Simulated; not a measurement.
# BaMn2P2: a series of runs

A sequence of runs on BaMn2P2, in the order made. Open shells can settle in several states, so each run is read by itself.

Computed with an electronic-structure code (DFT PBE+U, scalar-relativistic, plane waves, PAW, unless a step's input says otherwise).

## (1) The starting structure

Symmetry: I4/mmm, No. 139, tetragonal system. Conventional cell: a = 4.038 Å, b = 4.038 Å, c = 13.065 Å, α = 90.00°, β = 90.00°, γ = 90.00°. Around Ba (site symmetry 4/mmm) lie 8 P at 3.41 Å and 8 Mn at 3.84 Å. Around Mn (site symmetry -4m2) lie 4 P at 2.45 Å. Around P (site symmetry 4mm) lie 4 Mn at 2.45 Å and 4 Ba at 3.41 Å.

Coordinates:

```
Ba Mn P
1.0
     4.03810    4.03810    0.00000
     4.03810   -4.03810    0.00000
     0.00000    0.00000   13.06530
Ba Mn P
4 8 8
Direct
  0.00000 0.00000 0.00000
  0.00000 0.50000 0.50000
  0.50000 0.00000 0.50000
  0.50000 0.50000 0.00000
  0.25000 0.25000 0.75000
  0.25000 0.75000 0.25000
  0.75000 0.25000 0.25000
  0.75000 0.75000 0.75000
  0.25000 0.25000 0.25000
  0.25000 0.75000 0.75000
  0.75000 0.25000 0.75000
  0.75000 0.75000 0.25000
  0.00000 0.00000 0.35680
  0.00000 0.50000 0.85680
  0.50000 0.00000 0.85680
  0.50000 0.50000 0.35680
  0.00000 0.00000 0.64320
  0.00000 0.50000 0.14320
  0.50000 0.00000 0.14320
  0.50000 0.50000 0.64320
```

## (2) C

input.yaml reads:

```yaml
crystal:
  lattice:
    - [4.0381, 4.0381, 0.0]
    - [4.0381, -4.0381, 0.0]
    - [0.0, 0.0, 13.0653]
  atoms:
    - { symbol: Ba, position: [0.0, 0.0, 0.0] }
    - { symbol: Ba, position: [0.0, 0.5, 0.5] }
    - { symbol: Ba, position: [0.5, 0.0, 0.5] }
    - { symbol: Ba, position: [0.5, 0.5, 0.0] }
    - { symbol: Mn, position: [0.25, 0.25, 0.75], spin: -4.0 }
    - { symbol: Mn, position: [0.25, 0.75, 0.25], spin: 4.0 }
    - { symbol: Mn, position: [0.75, 0.25, 0.25], spin: 4.0 }
    - { symbol: Mn, position: [0.75, 0.75, 0.75], spin: -4.0 }
    - { symbol: Mn, position: [0.25, 0.25, 0.25], spin: -4.0 }
    - { symbol: Mn, position: [0.25, 0.75, 0.75], spin: 4.0 }
    - { symbol: Mn, position: [0.75, 0.25, 0.75], spin: 4.0 }
    - { symbol: Mn, position: [0.75, 0.75, 0.25], spin: -4.0 }
    - { symbol: P, position: [0.0, 0.0, 0.3568] }
    - { symbol: P, position: [0.0, 0.5, 0.8568] }
    - { symbol: P, position: [0.5, 0.0, 0.8568] }
    - { symbol: P, position: [0.5, 0.5, 0.3568] }
    - { symbol: P, position: [0.0, 0.0, 0.6432] }
    - { symbol: P, position: [0.0, 0.5, 0.1432] }
    - { symbol: P, position: [0.5, 0.0, 0.1432] }
    - { symbol: P, position: [0.5, 0.5, 0.6432] }
magnetization:
  spin_polarized: true
scf:
  occupations: { method: gaussian, width: 0.05 }
output:
  forces: true
  stress: true
  populations: true
hamiltonian:
  hubbard: { sites: [{ species: Mn, l: d, u_eff: 1.0 }] }
  xc: pbe
kpoints:
  mp_grid: { grid: [6, 6, 3] }
```

Run with:

```
$ dft run input.yaml --threads 8 --pin off --max-ram 16384MiB --backend cpu --events-out ev --progress --plain --runs-dir out
```

The log of the run (excerpt; [...] marks lines left out):

```text
Warning: RAYON_NUM_THREADS=8 ignored (pool sized by the plan → 8); use --threads N
Ba: projections on atomic orbitals take those of the free atom [Kr 4d10] 5s2 5p6 6s2, of charge +0.00 (hamiltonian.pseudopotentials.projection_atoms); the dataset's partial waves leave at most 9.7e-6 of an orbital's norm unspanned inside its sphere
Mn: projections on atomic orbitals take those of the free atom [Ne] 3s2 3p6 3d5 4s2, of charge +0.00 (hamiltonian.pseudopotentials.projection_atoms); the dataset's partial waves leave at most 9.0e-7 of an orbital's norm unspanned inside its sphere
P: projections on atomic orbitals take those of the free atom [Ne] 3s2 3p3, of charge +0.00 (hamiltonian.pseudopotentials.projection_atoms); the dataset's partial waves leave at most 1.0e-7 of an orbital's norm unspanned inside its sphere
[...]
Pseudopotentials: kind: paw
Pseudopotential: Ba, paw, valence charge 10, recommended cutoff 420 eV (normal), Ba.paw
Pseudopotential: Mn, paw, valence charge 15, recommended cutoff 420 eV (normal), Mn.paw
Pseudopotential: P, paw, valence charge 5, recommended cutoff 420 eV (normal), P.paw
Functional definition: PBE
[...]
Crystal: 20 atoms, lattice volume = 426.092 Å³
Basis set: ecut = 420 eV, 8359 PW (Γ), exchange–correlation on 80×80×180 points (8 copies of the dense FFT grid, shifted against one another)
Bands: 140, of which v1, the nominal top of the filled ones, is band 100 counted from 1 (99 counted from 0)
Symmetry: 32 space group operations
Space group: P42/mmc (ITA 131), of the structure as read, at distance tolerance 7.5e-5 Å
[...]
WARN: an SCF from antiferromagnetic starting moments (0.00, 0.00, 0.00, 0.00, 4.00, 4.00, 4.00, 4.00, -4.00, -4.00, -4.00, -4.00, 0.00, 0.00, 0.00, 0.00, 0.00, 0.00, 0.00, 0.00 Bohr magnetons, atom by atom) was not made, by what the run has read of turns of its moments that order reads [...]
Free energy (F): -61045.443796 eV
[...]
E sigma→0 (E₀):  -61045.443782 eV
Entropy (-TS):   -0.000028 eV (-0.001 meV/atom)
Fermi energy:    10.367872 eV
[...]
--- Forces (eV/Å), atoms counted from 1 ---
  atom   1  Ba     0.00000000    -0.00000000     0.00000000
  atom   2  Ba     0.00000000     0.00000000     0.00000000
  atom   3  Ba     0.00000000     0.00000000     0.00000000
  atom   4  Ba     0.00000000    -0.00000000     0.00000000
  atom   5  Mn    -0.00000000    -0.00000000    -0.00000000
  atom   6  Mn    -0.00000000     0.00000000     0.00000000
  atom   7  Mn    -0.00000000     0.00000000     0.00000000
  atom   8  Mn    -0.00000000    -0.00000000    -0.00000000
[...]
--- Stress (GPa, compression-positive) ---
       -0.574277       0.000000       0.000000
        0.000000      -0.574277       0.000000
        0.000000       0.000000      -0.346196
  P = ⅓ Tr σ = -0.4983 GPa (-4.983 kbar)
--- Band table (eV; the first three rows and the last of 40) ---
[...]
Occupation matrices written to <dir>
--- Löwdin populations: 20 sites ---
  site symbol       q [e]    m [muB]
     0     Ba      8.3941     0.0000
     1     Ba      8.3941     0.0000
     2     Ba      8.3941     0.0000
     3     Ba      8.3941     0.0000
     4     Mn     14.2720    -3.9201
     5     Mn     14.2720     3.9201
     6     Mn     14.2720     3.9201
     7     Mn     14.2720    -3.9201
     8     Mn     14.2720    -3.9201
     9     Mn     14.2720     3.9201
    10     Mn     14.2720     3.9201
    11     Mn     14.2720    -3.9201
    12      P      6.1591     0.0000
    13      P      6.1591     0.0000
    14      P      6.1591     0.0000
    15      P      6.1591     0.0000
    16      P      6.1591     0.0000
    17      P      6.1591     0.0000
    18      P      6.1591     0.0000
    19      P      6.1591     0.0000
  spilling = 0.014874 (of n_electrons = 200.000000)
```

Caution: the run may have ended on a state that is not the lowest.

Wall time 33 s (8 threads of Arm Neoverse V1, shared host); peak memory 3.9 GiB.

## (3) A

Changes to input.yaml since step 2:

```diff
@@ -14,6 +14,6 @@
     - { symbol: Mn, position: [0.75, 0.75, 0.75], spin: -4.0 }
-    - { symbol: Mn, position: [0.25, 0.25, 0.25], spin: -4.0 }
-    - { symbol: Mn, position: [0.25, 0.75, 0.75], spin: 4.0 }
-    - { symbol: Mn, position: [0.75, 0.25, 0.75], spin: 4.0 }
-    - { symbol: Mn, position: [0.75, 0.75, 0.25], spin: -4.0 }
+    - { symbol: Mn, position: [0.25, 0.25, 0.25], spin: 4.0 }
+    - { symbol: Mn, position: [0.25, 0.75, 0.75], spin: -4.0 }
+    - { symbol: Mn, position: [0.75, 0.25, 0.75], spin: -4.0 }
+    - { symbol: Mn, position: [0.75, 0.75, 0.25], spin: 4.0 }
     - { symbol: P, position: [0.0, 0.0, 0.3568] }
```

Run with:

```
$ dft run input.yaml --threads 8 --pin off --max-ram 16384MiB --backend cpu --events-out ev --progress --plain --runs-dir out
```

The log of the run (excerpt; [...] marks lines left out):

```text
Warning: RAYON_NUM_THREADS=8 ignored (pool sized by the plan → 8); use --threads N
Ba: projections on atomic orbitals take those of the free atom [Kr 4d10] 5s2 5p6 6s2, of charge +0.00 (hamiltonian.pseudopotentials.projection_atoms); the dataset's partial waves leave at most 9.7e-6 of an orbital's norm unspanned inside its sphere
Mn: projections on atomic orbitals take those of the free atom [Ne] 3s2 3p6 3d5 4s2, of charge +0.00 (hamiltonian.pseudopotentials.projection_atoms); the dataset's partial waves leave at most 9.0e-7 of an orbital's norm unspanned inside its sphere
P: projections on atomic orbitals take those of the free atom [Ne] 3s2 3p3, of charge +0.00 (hamiltonian.pseudopotentials.projection_atoms); the dataset's partial waves leave at most 1.0e-7 of an orbital's norm unspanned inside its sphere
[...]
[... 3 set-up lines as earlier in the session ...]
[...]
WARN: an SCF from antiferromagnetic starting moments (0.00, 0.00, 0.00, 0.00, -4.00, -4.00, -4.00, -4.00, 4.00, 4.00, 4.00, 4.00, 0.00, 0.00, 0.00, 0.00, 0.00, 0.00, 0.00, 0.00 Bohr magnetons, atom by atom) was not made, by what the run has read of turns of its moments that order reads [...]
  atom   8  Mn     0.00000000     0.00000000     0.00000000
[...]
--- Stress (GPa, compression-positive) ---
       -0.678647       0.000000       0.000000
       -0.000000      -0.678647       0.000000
        0.000000       0.000000      -1.896012
  P = ⅓ Tr σ = -1.0844 GPa (-10.844 kbar)
--- Band table (eV; the first three rows and the last of 40) ---
[...]
Occupation matrices written to <dir>
--- Löwdin populations: 20 sites ---
  site symbol       q [e]    m [muB]
     0     Ba      8.4211     0.0000
     1     Ba      8.4211     0.0000
     2     Ba      8.4211     0.0000
     3     Ba      8.4211     0.0000
     4     Mn     14.2996    -3.8007
     5     Mn     14.2996     3.8007
     6     Mn     14.2996     3.8007
     7     Mn     14.2996    -3.8007
     8     Mn     14.2996     3.8007
     9     Mn     14.2996    -3.8007
    10     Mn     14.2996    -3.8007
    11     Mn     14.2996     3.8007
    12      P      6.0571    -0.0320
    13      P      6.0571     0.0320
    14      P      6.0571     0.0320
    15      P      6.0571    -0.0320
    16      P      6.0571     0.0320
    17      P      6.0571    -0.0320
    18      P      6.0571    -0.0320
    19      P      6.0571     0.0320
  spilling = 0.017308 (of n_electrons = 200.000000)
```

Caution: the run may have ended on a state that is not the lowest.

Wall time 36 s (8 threads of Arm Neoverse V1, shared host); peak memory 3.9 GiB.

## (4) Stripe

Changes to input.yaml since step 3:

```diff
@@ -10,10 +10,10 @@
     - { symbol: Ba, position: [0.5, 0.5, 0.0] }
-    - { symbol: Mn, position: [0.25, 0.25, 0.75], spin: -4.0 }
+    - { symbol: Mn, position: [0.25, 0.25, 0.75], spin: 4.0 }
     - { symbol: Mn, position: [0.25, 0.75, 0.25], spin: 4.0 }
-    - { symbol: Mn, position: [0.75, 0.25, 0.25], spin: 4.0 }
+    - { symbol: Mn, position: [0.75, 0.25, 0.25], spin: -4.0 }
     - { symbol: Mn, position: [0.75, 0.75, 0.75], spin: -4.0 }
     - { symbol: Mn, position: [0.25, 0.25, 0.25], spin: 4.0 }
-    - { symbol: Mn, position: [0.25, 0.75, 0.75], spin: -4.0 }
+    - { symbol: Mn, position: [0.25, 0.75, 0.75], spin: 4.0 }
     - { symbol: Mn, position: [0.75, 0.25, 0.75], spin: -4.0 }
-    - { symbol: Mn, position: [0.75, 0.75, 0.25], spin: 4.0 }
+    - { symbol: Mn, position: [0.75, 0.75, 0.25], spin: -4.0 }
     - { symbol: P, position: [0.0, 0.0, 0.3568] }
@@ -34,2 +34,6 @@
   populations: true
+  write_density: true
+  write_potential: true
+  elf: true
+  volumetric_format: npy
 hamiltonian:
```

Run with:

```
$ dft run input.yaml --threads 8 --pin off --max-ram 16384MiB --backend cpu --events-out ev --progress --plain --runs-dir out
```

The log of the run (excerpt; [...] marks lines left out):

```text
Warning: RAYON_NUM_THREADS=8 ignored (pool sized by the plan → 8); use --threads N
Ba: projections on atomic orbitals take those of the free atom [Kr 4d10] 5s2 5p6 6s2, of charge +0.00 (hamiltonian.pseudopotentials.projection_atoms); the dataset's partial waves leave at most 9.7e-6 of an orbital's norm unspanned inside its sphere
Mn: projections on atomic orbitals take those of the free atom [Ne] 3s2 3p6 3d5 4s2, of charge +0.00 (hamiltonian.pseudopotentials.projection_atoms); the dataset's partial waves leave at most 9.0e-7 of an orbital's norm unspanned inside its sphere
P: projections on atomic orbitals take those of the free atom [Ne] 3s2 3p3, of charge +0.00 (hamiltonian.pseudopotentials.projection_atoms); the dataset's partial waves leave at most 1.0e-7 of an orbital's norm unspanned inside its sphere
[...]
[... 3 set-up lines as earlier in the session ...]
[...]
WARN: an SCF from antiferromagnetic starting moments (0.00, 0.00, 0.00, 0.00, 4.00, 4.00, 4.00, 4.00, -4.00, -4.00, -4.00, -4.00, 0.00, 0.00, 0.00, 0.00, 0.00, 0.00, 0.00, 0.00 Bohr magnetons, atom by atom) was not made, by what the run has read of turns of its moments that order reads [...]
  atom   8  Mn     0.00000000    -0.00000000    -0.00000000
[...]
--- Stress (GPa, compression-positive) ---
        0.447757      -1.029740       0.000000
       -1.029740       0.447757       0.000000
        0.000000       0.000000      -0.606704
  P = ⅓ Tr σ = 0.0963 GPa (0.963 kbar)
--- Band table (eV; the first three rows and the last of 64) ---
[...]
Occupation matrices written to <dir>
--- Löwdin populations: 20 sites ---
  site symbol       q [e]    m [muB]
     0     Ba      8.3990    -0.0000
     1     Ba      8.3990    -0.0000
     2     Ba      8.3990    -0.0000
     3     Ba      8.3990    -0.0000
     4     Mn     14.2716     3.9360
     5     Mn     14.2716     3.9360
     6     Mn     14.2716    -3.9360
     7     Mn     14.2716    -3.9360
     8     Mn     14.2716     3.9360
     9     Mn     14.2716     3.9360
    10     Mn     14.2716    -3.9360
    11     Mn     14.2716    -3.9360
    12      P      6.1514     0.0000
    13      P      6.1514     0.0000
    14      P      6.1514     0.0000
    15      P      6.1514     0.0000
    16      P      6.1514     0.0000
    17      P      6.1514     0.0000
    18      P      6.1514     0.0000
    19      P      6.1514     0.0000
  spilling = 0.015101 (of n_electrons = 200.000000)
```

Caution: the run may have ended on a state that is not the lowest.

It took 51 s on 8 threads of Arm Neoverse V1, shared host; peak memory 4.7 GiB.

Density in the ac plane at y = 0.000 (fractional), which holds Ba and P.

Values in e/Å³, 12 rows by 6 columns:
```
0.59 0.16 0.25 0.64 0.25 0.16
0.04 0.09 0.49 0.26 0.49 0.09
0.21 0.20 0.20 0.21 0.20 0.20
0.23 0.49 0.09 0.04 0.09 0.49
0.64 0.25 0.16 0.58 0.16 0.25
0.08 0.06 0.90 0.23 0.90 0.06
0.64 0.25 0.16 0.58 0.16 0.25
0.23 0.49 0.09 0.04 0.09 0.49
0.21 0.20 0.20 0.21 0.20 0.20
0.04 0.09 0.49 0.26 0.49 0.09
0.59 0.16 0.25 0.64 0.25 0.16
0.19 0.89 0.06 0.08 0.06 0.89
```
Columns run along a and rows up along c, over one cell in 6 and 12 even steps from the bottom left corner. Atoms in the plane (fractional): Ba at (0.00, 0.00), Ba at (0.50, 0.50), P at (0.00, 0.36), P at (0.50, 0.86), P at (0.00, 0.64), P at (0.50, 0.14).

ELF in the same plane.

Ten even steps from ' ' (0.01) to '@' (0.87):
```
%%@@==::##@@##::==@@
++::..##@@**@@##..::
    --%%++  ++%%--  
..::--**%%##%%**--::
++==::::==++==::::==
##%%**--::..::--**%%
  **%%--      --%%**
**@@##..::++::..##@@
@@%%::==@@%%@@==::%%
....  %%**  **%%  ..
@@%%::==@@%%@@==::%%
**@@##..::++::..##@@
  **%%--      --%%**
##%%**--::..::--**%%
++==::::==++==::::==
..::--**%%##%%**--::
    --%%++  ++%%--  
++::..##@@**@@##..::
%%@@==::##@@##::==@@
  ##%%  ......  %%##
```
Columns run along a and rows up along c, over one cell in 10 and 20 even steps from the bottom left corner. Atoms in the plane (fractional): Ba at (0.00, 0.00), Ba at (0.50, 0.50), P at (0.00, 0.36), P at (0.50, 0.86), P at (0.00, 0.64), P at (0.50, 0.14).

Both are smooth PAW fields of the valence electrons: close to the nuclei they are not physical.

Spin density (up less down) in the ac plane at y = 0.000 (fractional), which holds Ba and P.

Values in e/Å³, 12 rows by 6 columns:
```
 0.00  0.00  0.00  0.00  0.00  0.00
 0.00  0.01 -0.05  0.00  0.05 -0.01
 0.00  0.02  0.02  0.00 -0.02 -0.02
 0.00 -0.05  0.01  0.00 -0.01  0.05
 0.00  0.00  0.00  0.00  0.00  0.00
 0.00  0.00  0.00  0.00  0.00  0.00
 0.00  0.00  0.00  0.00  0.00  0.00
 0.00 -0.05  0.01  0.00 -0.01  0.05
 0.00  0.02  0.02  0.00 -0.02 -0.02
 0.00  0.01 -0.05  0.00  0.05 -0.01
 0.00  0.00  0.00  0.00  0.00  0.00
 0.00  0.00  0.00  0.00  0.00  0.00
```
Columns run along a and rows up along c, over one cell in 6 and 12 even steps from the bottom left corner. Atoms in the plane (fractional): Ba at (0.00, 0.00), Ba at (0.50, 0.50), P at (0.00, 0.36), P at (0.50, 0.86), P at (0.00, 0.64), P at (0.50, 0.14).

The highest ELF values outside the cores: 0.88 beside P, off the lines to its neighbours, 0.9 Å from P.

## (5) Fm

Changes to input.yaml since step 4:

```diff
@@ -12,8 +12,8 @@
     - { symbol: Mn, position: [0.25, 0.75, 0.25], spin: 4.0 }
-    - { symbol: Mn, position: [0.75, 0.25, 0.25], spin: -4.0 }
-    - { symbol: Mn, position: [0.75, 0.75, 0.75], spin: -4.0 }
+    - { symbol: Mn, position: [0.75, 0.25, 0.25], spin: 4.0 }
+    - { symbol: Mn, position: [0.75, 0.75, 0.75], spin: 4.0 }
     - { symbol: Mn, position: [0.25, 0.25, 0.25], spin: 4.0 }
     - { symbol: Mn, position: [0.25, 0.75, 0.75], spin: 4.0 }
-    - { symbol: Mn, position: [0.75, 0.25, 0.75], spin: -4.0 }
-    - { symbol: Mn, position: [0.75, 0.75, 0.25], spin: -4.0 }
+    - { symbol: Mn, position: [0.75, 0.25, 0.75], spin: 4.0 }
+    - { symbol: Mn, position: [0.75, 0.75, 0.25], spin: 4.0 }
     - { symbol: P, position: [0.0, 0.0, 0.3568] }
@@ -34,6 +34,2 @@
   populations: true
-  write_density: true
-  write_potential: true
-  elf: true
-  volumetric_format: npy
 hamiltonian:
```

Run with:

```
$ dft run input.yaml --threads 8 --pin off --max-ram 16384MiB --backend cpu --events-out ev --progress --plain --runs-dir out
```

The log of the run (excerpt; [...] marks lines left out):

```text
Warning: RAYON_NUM_THREADS=8 ignored (pool sized by the plan → 8); use --threads N
Ba: projections on atomic orbitals take those of the free atom [Kr 4d10] 5s2 5p6 6s2, of charge +0.00 (hamiltonian.pseudopotentials.projection_atoms); the dataset's partial waves leave at most 9.7e-6 of an orbital's norm unspanned inside its sphere
Mn: projections on atomic orbitals take those of the free atom [Ne] 3s2 3p6 3d5 4s2, of charge +0.00 (hamiltonian.pseudopotentials.projection_atoms); the dataset's partial waves leave at most 9.0e-7 of an orbital's norm unspanned inside its sphere
P: projections on atomic orbitals take those of the free atom [Ne] 3s2 3p3, of charge +0.00 (hamiltonian.pseudopotentials.projection_atoms); the dataset's partial waves leave at most 1.0e-7 of an orbital's norm unspanned inside its sphere
[...]
[... 3 set-up lines as earlier in the session ...]
[...]
WARN: an SCF from antiferromagnetic starting moments (0.00, 0.00, 0.00, 0.00, -4.00, -4.00, -4.00, -4.00, 4.00, 4.00, 4.00, 4.00, 0.00, 0.00, 0.00, 0.00, 0.00, 0.00, 0.00, 0.00 Bohr magnetons, atom by atom) was not made, by what the run has read of turns of its moments that order reads [...]
  atom   8  Mn     0.00000000     0.00000000     0.00000000
[...]
--- Stress (GPa, compression-positive) ---
       -0.068749      -0.000000      -0.000000
        0.000000      -0.068749       0.000000
        0.000000      -0.000000      -2.596318
  P = ⅓ Tr σ = -0.9113 GPa (-9.113 kbar)
--- Band table (eV; the first three rows and the last of 40) ---
[...]
Occupation matrices written to <dir>
--- Löwdin populations: 20 sites ---
  site symbol       q [e]    m [muB]
     0     Ba      8.4214     0.0023
     1     Ba      8.4214     0.0023
     2     Ba      8.4214     0.0023
     3     Ba      8.4214     0.0023
     4     Mn     14.3020     3.7962
     5     Mn     14.3020     3.7962
     6     Mn     14.3020     3.7962
     7     Mn     14.3020     3.7962
     8     Mn     14.3020     3.7962
     9     Mn     14.3020     3.7962
    10     Mn     14.3020     3.7962
    11     Mn     14.3020     3.7962
    12      P      6.0537    -0.0568
    13      P      6.0537    -0.0568
    14      P      6.0537    -0.0568
    15      P      6.0537    -0.0568
    16      P      6.0537    -0.0568
    17      P      6.0537    -0.0568
    18      P      6.0537    -0.0568
    19      P      6.0537    -0.0568
  spilling = 0.017341 (of n_electrons = 200.000000)
```

Caution: the run may have ended on a state that is not the lowest.

It took 55 s on 8 threads of Arm Neoverse V1, shared host; peak memory 4 GiB.

## (6) Results

| step | level | volume (Å³/atom) | pressure (GPa) | gap on the mesh (eV) | largest spin moment (μB) | time |
| --- | --- | --- | --- | --- | --- | --- |
| 2 | PBE+U, scalar-relativistic | 21.305 | -0.5 | 0.17 | 3.59 | 33 s |
| 3 | PBE+U, scalar-relativistic | 21.305 | -1.1 | metal | 3.48 | 36 s |
| 4 | PBE+U, scalar-relativistic | 21.305 | 0.1 | 0.01 | 3.60 | 51 s |
| 5 | PBE+U, scalar-relativistic | 21.305 | -0.9 | metal | 3.48 | 55 s |

Each row holds for the state that its run reached, which need not be the ground state, so the rows aren't joined into a trend here.
